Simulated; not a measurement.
All numbers below come from DFT PBE, scalar-relativistic, plane waves, PAW. The final run on the 5-atom cell used 420 eV, a Γ-centred 10×10×6 mesh, 0.10 eV smearing and no spin polarisation.

Formation energies are uncorrected and count from the elements' standard states at the same level.

**Question.** Find a candidate tetragonal metal that holds Te and 3 more elements, with a formation energy near −0.60 eV/atom and a density near 5.4 g/cm³, in a cell of 5 atoms. Its symmetry should be P4/mmm (No. 123).

**Answer.** AlTlTeO2, space group P4/mmm (No. 123). Al is surrounded by 4 O at 1.94 Å; Tl has 4 Te at 2.74 Å; Te is surrounded by 4 Tl at 2.74 Å; O is surrounded by 2 Al at 1.94 Å.

```
CELL_PARAMETERS angstrom
3.87138 0.00000 0.00000
0.00000 3.87138 0.00000
0.00000 0.00000 7.95051
ATOMIC_POSITIONS crystal
Al 0.50000 0.50000 0.50000
Tl 0.50000 0.50000 0.00000
Te 0.00000 0.00000 0.00000
O 0.50000 0.00000 0.50000
O 0.00000 0.50000 0.50000
```

The volume per atom is 23.8 Å³, the density is 5.4 g/cm³ and the formation energy is −0.60 eV/atom. The gap on the 10×10×6 mesh of the 5-atom cell is 0 eV (a metal).

It was reached by relaxing an invented guess, and it needn't be the stable form of this composition. Other answers may fit too; this one was computed.

Weakly bound directions are ill-defined at this level, which has no dispersion term. Spin–orbit coupling, which can matter for Te and Tl, is left out. The reference form of Te is held partly by dispersion forces, which this level lacks. Symmetry constrained the relaxation, so the result can be a saddle point.

Wall time of the runs with 5 atoms in the input, where recorded: PBE single point, 2.5 s; PBE cell relaxation (2 runs), 86 s to 6 min each. They ran on one thread of Arm Neoverse V2. Launch command: `dft run input.yaml --threads 1 --pin off --max-ram 2048MiB --backend cpu --events-out ev --progress --plain --runs-dir out`. This isn't a like-for-like benchmark. The hosts were shared with other jobs. The program was a development build.
